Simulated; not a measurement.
The calculation used DFT PBE, scalar-relativistic, plane waves, PAW. Cutoff 420 eV, Γ-centred meshes of about 0.25 Å⁻¹ or finer for metals and 0.3 Å⁻¹ for insulators (2π included), Gaussian smearing. No spin polarisation.

Temperature and zero-point effects are left out.

Compare these two cells of Mg₂CdS₃, each relaxed at this level.

A.

Space group R3m:H (No. 160). a = 3.843 Å, b = 3.843 Å, c = 28.991 Å, α = 90.00°, β = 90.00°, γ = 120.00°
```csv
atom,site,symmetry,x,y,z
Mg,3a,3m,0.0000,0.0000,0.1506
Mg,3a,3m,0.3333,0.6667,0.0467
Cd,3a,3m,0.6667,0.3333,0.2575
S,3a,3m,0.6667,0.3333,0.1073
S,3a,3m,0.3333,0.6667,0.2096
S,3a,3m,0.0000,0.0000,0.0078
```

B.

Space group I4/mmm (No. 139). a = 3.770 Å, b = 3.770 Å, c = 16.016 Å, α = 90.00°, β = 90.00°, γ = 90.00°
```json
{"atom": "Mg", "site": "4e", "symmetry": "4mm", "x": "0.0000", "y": "0.0000", "z": "0.3326"}
{"atom": "Cd", "site": "2a", "symmetry": "4/mmm", "x": "0.0000", "y": "0.0000", "z": "0.0000"}
{"atom": "S", "site": "4e", "symmetry": "4mm", "x": "0.0000", "y": "0.0000", "z": "0.1701"}
{"atom": "S", "site": "2b", "symmetry": "4/mmm", "x": "0.5000", "y": "0.5000", "z": "0.0000"}
```

Question: Which is lower in energy, and by how much?

Answer: B is lower, by 15 meV/atom. A has space group R3m (No. 160), 20.6 Å³/atom and a gap of 1.79 eV on its mesh; B has Mg and Cd ordered on rock salt sites, space group I4/mmm (No. 139), 19.0 Å³/atom and a gap of 1.25 eV. Counting S atoms around Cd and Mg (those within 1.25 times the shortest such distance or 1.15 times the sum of covalent radii; a plus sign parts nearer from farther groups), A has Mg 3+3, Cd 4 and B has Mg 6, Cd 6. The denser one is the lower, and pressure would at first widen the difference. Both come from trial cells of a structure search, whose lowest cell (Cmc2_1, 24.0 Å³/atom) lies 63 meV/atom below the lower of the two.

Kohn–Sham gaps at this level usually fall short of measured ones. Cells relaxed within their symmetry can be saddle points. Some candidate types were left out of the draw beforehand, so a known form may be missing.

Cost: 3 of the runs behind this (PBE cell relaxation; inputs of 6 to 12 atoms) needed 44 s to 2 min of wall time each, on one thread of Intel Xeon 6975P-C (Granite Rapids). Launch command: `dft run input.yaml --threads 1 --pin off --max-ram 2560MiB --backend cpu --events-out ev --progress --plain --runs-dir out`. The hosts were shared, and the program was a development build.
